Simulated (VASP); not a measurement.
A run of VASP 6.6.1 is set up as follows.

Contents of INCAR:

```
SYSTEM = InGaAs2
PREC = Accurate
ENCUT = 600
EDIFF = 1E-7
ISMEAR = 0
SIGMA = 0.03
LREAL = .FALSE.
LASPH = .TRUE.
NELM = 80
ALGO = Normal
ISIF = 3
LWAVE = .FALSE.
LCHARG = .FALSE.
GGA = PS
IBRION = 2
NSW = 90
EDIFFG = -0.005
LUSENCCL = .FALSE.
```

File KPOINTS:

```
regular mesh
0
G
  6 6 6
  0 0 0
```

Contents of POSCAR:

```
InGaAs2                                 
1.0
   -5.8845464115      0.0025103765      5.8736601859
   -5.8820360350     -5.8820360350     -0.0000000000
    0.0025103765     -5.8845464115      5.8736601859
  Ga              In              As            
     4     4     8
Direct
     0.9998653810216970    0.5001346189783030    0.9998653810216970
     0.9998653810216970    0.0001346189783030    0.9998653810216970
     0.0003027103875063    0.4998331098052838    0.5000310700019260
     0.5000310700019260    0.9998331098052838    0.0003027103875063
     0.0011091039985281    0.9999459305890490    0.4989990348233741
     0.4989990348233741    0.4999459305890490    0.0011091039985281
     0.4992612852283058    0.5007387147716943    0.4992612852283058
     0.4992612852283058    0.0007387147716942    0.4992612852283058
     0.1297396569465217    0.1295397400075809    0.1111808630383166
     0.1111808630383166    0.6295397400075807    0.1297396569465217
     0.1151179827607132    0.1349410579200598    0.6347631288705354
     0.1151179827607132    0.6151778304486917    0.6347631288705354
     0.6347631288705354    0.1151778304486916    0.1151179827607132
     0.6347631288705354    0.6349410579200599    0.1151179827607132
     0.6198691777721872    0.1196889974793376    0.6407528272691377
     0.6407528272691377    0.6196889974793377    0.6198691777721872
```

Potentials or basis: VASP PAW PBE potentials, release 64 (Ga_d, In_d, As).

Run with:

```bash
$ cat potpaw_PBE.64/Ga_d/POTCAR potpaw_PBE.64/In_d/POTCAR potpaw_PBE.64/As/POTCAR > POTCAR
$ mpirun -np 1 vasp_std > vasp.out
```

Question: Predict the space group after relaxing (to 0.05 Å).

Answer: Ima2 (No. 46).

Question: Estimate the relaxed cell.

Answer: a = 8.315 Å, b = 8.318 Å, c = 8.315 Å, α = 59.99°, β = 60.11°, γ = 59.99°.

Question: Predict the relaxed volume.

Answer: 25.43 Å³/atom.

Forces on the atoms (eV/Å):
```
Ga   0.000  0.000  0.000
Ga   0.000  0.000  0.000
Ga   0.000  0.000  0.000
Ga   0.000  0.000  0.000
In   0.000  0.000 -0.003
In   0.000  0.000 -0.003
In   0.000  0.000 -0.002
In   0.000  0.000 -0.002
As   0.000  0.000  0.001
As   0.000  0.000  0.001
As   0.001  0.001  0.001
As  -0.001 -0.001  0.001
As  -0.001 -0.001  0.001
As   0.001  0.001  0.001
As   0.001 -0.001  0.001
As  -0.001  0.001  0.001
```

Caveat: the PAW data sets were made with another functional, which shifts forces and pressure a little.

The PBEsol cell relaxation behind this (16 atoms in its input) took 38 min of wall time on one NVIDIA H100 GPU, with one MPI rank of AMD EPYC 7R13 (Zen 3). The host and GPU were shared with other jobs, which can slow a run.
